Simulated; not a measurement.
Consider a crystal of Si6Ru in space group Fmm2 (No. 42), with Si on 16e and 8c; Ru on 4a.

All numbers below come from DFT PBE, scalar-relativistic, plane waves, PAW. Cutoff 420 eV, Γ-centred mesh, Gaussian smearing, no spin polarisation.

Energies over the elements count from the elements' standard structures at the same level, with no fitted energy shifts.

Question: Predict the relaxed structure.

Answer:

Space group Fmm2 (No. 42). a = 7.254 Å, b = 10.460 Å, c = 5.491 Å, α = 90.00°, β = 90.00°, γ = 90.00°
```
atom  site  symmetry       x       y       z
  Si   16e         1  0.8169  0.3738  0.6741
  Si    8c       m.. 0.0000  0.3361  0.0475
  Ru    4a       mm2  0.0000  0.0000  0.8713
```

Around Si on a site of symmetry 1 lie 2 Si at 2.43–2.47 Å, 1 Ru at 2.50 Å, 6 Si at 2.64–2.91 Å and 1 Ru at 2.86 Å; around Si on a site of symmetry m lie 4 Si at 2.43–2.47 Å, 1 Ru at 2.47 Å and 2 Si at 2.66 Å; Ru is surrounded by 6 Si at 2.47–2.50 Å and 4 Si at 2.86 Å. Another local minimum with the same sites may exist.

Question: And its energy and gap?

Answer: The energy over the elements is +0.13 eV/atom. The gap on the 8×8×8 mesh of the 7-atom cell is 0 eV (a metal). A positive value: parting into the elements would lower its energy.

The last run used Gaussian smearing of 0.10 eV. A structure relaxed within its symmetry needn't be a true minimum. Another cell of the same search, in Pmm2, lies 146 meV/atom lower, so this cell isn't the stable form at this level.

Wall-clock times, where recorded: PBE single point (7 atoms), 23 s on one thread; PBE cell relaxation (3 runs, 7 to 14 atoms), 83 s to 3.7 min each on 1 to 4 threads. They ran on AMD EPYC 7R43 (Zen 3). Launch command of the longest: `dft run input.yaml --threads 1 --pin off --max-ram 2560MiB --backend cpu --events-out ev --progress --plain --runs-dir out`. This isn't a like-for-like benchmark. The hosts were shared with other jobs. The program was a development build.
